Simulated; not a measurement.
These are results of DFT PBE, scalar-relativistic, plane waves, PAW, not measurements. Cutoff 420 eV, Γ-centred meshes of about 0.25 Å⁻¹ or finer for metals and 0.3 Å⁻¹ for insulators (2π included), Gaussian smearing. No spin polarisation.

All energies are static (0 K, no zero-point motion).

Two forms of B2P5 were relaxed alike.

1.

Space group P-3m1 (No. 164). a = 3.249 Å, b = 3.249 Å, c = 23.037 Å, α = 90.00°, β = 90.00°, γ = 120.00°
```csv
atom,site,symmetry,x,y,z
B,2d,3m.,0.3333,0.6667,0.1124
B,2c,3m.,0.0000,0.0000,0.2260
P,2c,3m.,0.0000,0.0000,0.3619
P,2d,3m.,0.3333,0.6667,0.4155
P,2d,3m.,0.3333,0.6667,0.0263
P,2c,3m.,0.0000,0.0000,0.1404
P,2d,3m.,0.6667,0.3333,0.2535
```

2.

Space group P-42m (No. 111). a = 4.553 Å, b = 4.553 Å, c = 4.823 Å, α = 90.00°, β = 90.00°, γ = 90.00°
```tsv
atom	site	symmetry	x	y	z
B	2f	222.	0.5000	0.0000	0.5000
P	1a	-42m	0.0000	0.0000	0.0000
P	4n	..m	0.7145	0.2855	0.7344
```

Task: Which is lower in energy, and by how much?

Result: Cell 1 is lower, by 78 meV/atom. Cell 1 has space group P-3m1 (No. 164), 15.0 Å³/atom and no gap on its mesh; cell 2 has space group P-42m (No. 111), 14.3 Å³/atom and no gap. Cell 1 holds P–P nets (shortest 2.23 Å); cell 2 holds P–P units of three or more atoms (shortest 2.24 Å). In cell 1, B on its first site has 4 P at 1.98 Å; B on its second site has 4 P at 1.97–1.98 Å; P on its first site is surrounded by 3 P at 2.25 Å; 4 more sites not described. In cell 2, around B lie 4 P at 1.98 Å; P on a site of symmetry -42m has 4 P at 2.24 Å; P on a site of symmetry m is surrounded by 2 B at 1.98 Å and 1 P at 2.24 Å. Both come from trial cells of a structure search, whose lowest cell (Pm, 17.4 Å³/atom) lies 60 meV/atom below the lower of the two.

Weakly bound directions are ill-defined at this level, which has no dispersion term (P-3m1), and this can change margins and order among such cells. In P-42m an odd number of electrons in the primitive cell allows no gap without spin; a larger cell or a magnetic state could open one. With atoms moved at random, cell 1 ended within 5 meV/atom of its own energy, in a cell of lower symmetry. Other cells relaxed within their symmetry can be saddle points. Some candidate types were left out of the draw beforehand, so a known form may be missing.

Timing: 3 of the runs behind this (PBE cell relaxation; inputs of 7 to 14 atoms) took 55 s to 4.2 min of wall time each, on 1 to 4 threads of Arm Neoverse V2. Launch command of the longest: `dft run input.yaml --threads 1 --pin off --max-ram 2560MiB --backend cpu --events-out ev --progress --plain --runs-dir out`. The hosts were shared, so the times are rough. The program was a development build.
